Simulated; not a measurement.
# Structures of SrLi3: which is lowest?

Plane-wave DFT with scalar-relativistic PAW potentials, cutoff 420 eV, Γ-centred meshes chosen by cell and gap, Gaussian smearing with energies taken to zero width. Every cell was relaxed (cell and atoms) in a run of its own, within the symmetry of its start. Functional: PBE.

Relaxed structures (starts from databases or built by putting these elements on another compound's sites):
A. R-3c, 8 atoms in the computed cell, a = 8.147 Å, c = 12.267 Å; sites (symmetry × multiplicity) Li .2 × 18, Sr -3. × 6; start: built
B. P6/mmm, 4 atoms in the computed cell, a = 6.142 Å, c = 3.962 Å; sites (symmetry × multiplicity) Li mmm × 3, Sr 6/mmm × 1; start: built
C. Pm-3m, 4 atoms in the computed cell, a = 5.006 Å; sites (symmetry × multiplicity) Li 4/mm.m × 3, Sr m-3m × 1; start: built

Task: Rank them by energy. Could pressure change the order?

Result:
```csv
structure,group,E − E(lowest) (meV/atom),V (Å³/atom),gap on mesh (eV)
A,R-3c,0.0,29.38,0.00
C,Pm-3m,40,31.36,0.00
B,P6/mmm,68,32.35,0.00
```

A is lowest, 40 meV/atom under C. The lowest is also the densest of these, so pressure wouldn't bring one of the others in at first order. Other structures may lie lower than all of these, and vibrations aren't counted.

Run times: 3 timed runs behind this (PBE cell relaxation; inputs of 4 to 8 atoms) needed 22 to 55 s of wall time each, on one thread of Intel Xeon Platinum 8375C (Ice Lake). Launch command: `dft run input.yaml --threads 1 --pin off --max-ram 2560MiB --backend cpu --events-out ev --progress --plain --runs-dir out`. The hosts were shared, so the times are rough. The program was a development build.
